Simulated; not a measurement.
5 guesses for Be2ZnO3 and where they end

Theory: DFT PBE, scalar-relativistic, plane waves, PAW. All cells share a 420 eV cutoff and Γ-centred k meshes spaced about 0.3 Å⁻¹ or finer (0.25 for metals, 2π included). No spin polarisation in the final relaxations.

Each guess was relaxed in cell and atoms at zero pressure, within the symmetry of its start. Temperature and zero-point effects are left out. Coordination counts O atoms around Be and Zn (those within 1.25 times the shortest such distance or 1.15 times the sum of covalent radii; a plus sign parts nearer from farther groups; a slash parts the counts of unlike sites).

```tsv
guess	made from	start group	V start (Å³/atom)	end group	V end (Å³/atom)	coordination at the end	gap on mesh (eV)	E over the lowest end (meV/atom)
1	a cell proposed by chemical analogy	I-4m2	8.9	I-4m2	8.5	Be 4, Zn 4	3.08	66
2	a cell proposed by chemical analogy	P3m1	8.9	?	?	?	?	?
3	a cell proposed by chemical analogy	Cmc2_1	8.9	Cmc2_1	8.4	Be 4, Zn 4	3.75	0
4	a cell proposed by chemical analogy	Imm2	8.9	Imm2	8.5	Be 4, Zn 4	3.19	34
5	a cell proposed by chemical analogy	Cc	8.9	Cc	8.5	Be 4, Zn 4	3.55	43
```

Guess 2 as it starts:

```xyz
6
Lattice="2.9300 0.0000 0.0000 -1.4650 2.5375 0.0000 0.0000 0.0000 7.1800" Properties=species:S:1:pos:R:3 pbc="T T T"
Be    0.0000    1.6916    2.5848
Be    1.4650    0.8458    4.8106
Zn    0.0000    0.0000    0.0000
O     0.0000    1.6916    4.2362
O     1.4650    0.8458    6.4620
O     0.0000    0.0000    1.9386
```

Question: Fill in the missing row: what does this guess relax into, and where does it rank?

Answer: It ends in Be and Zn ordered on zinc blende sites, space group P3m1 (No. 156), with a = 2.869 Å, c = 7.257 Å, 8.6 Å³/atom and a gap of 2.44 eV. It lies 125 meV/atom over the lowest end, above guess 1 and so the highest of the set. Counting O atoms around Be and Zn, this end has Be 1+3/4, Zn 4 and the lowest (guess 3) has Be 4, Zn 4.

```
CELL_PARAMETERS angstrom
2.86907 0.00000 0.00000
-1.43453 2.48468 0.00000
0.00000 0.00000 7.25679
ATOMIC_POSITIONS crystal
Be 0.33333 0.66667 0.36122
Be 0.66667 0.33333 0.66077
Zn 0.00000 0.00000 0.01571
O 0.33333 0.66667 0.58427
O 0.66667 0.33333 0.88119
O 0.00000 0.00000 0.28683
```

Formation energies are uncorrected and refer to the elements' standard structures at the same level (O₂ as a molecule).

Question: Is the lowest end bound against the elements?

Answer: Yes: its formation energy is −2.271 eV/atom. It lies below the elements, which doesn't yet make it stable against other compounds or structures.

Kohn–Sham gaps at this level usually fall short of measured ones. With atoms moved at random, Cmc2_1, Imm2 and Cc came back. Without a clear test, and held by symmetry: I-4m2 and P3m1. A lower structure may well exist outside this small set. Some candidate types were left out of the draw beforehand, so a known form may be missing.

Timing: 10 of the runs behind this (PBE cell relaxation; inputs of 6 to 12 atoms) took 8.2 s to 2.1 min of wall time each (median 33 s), on one thread of Intel Xeon Platinum 8488C (Sapphire Rapids). Launch command: `dft run input.yaml --threads 1 --pin off --max-ram 2560MiB --backend cpu --events-out ev --progress --plain --runs-dir out`. The hosts were shared, and the program was a development build.
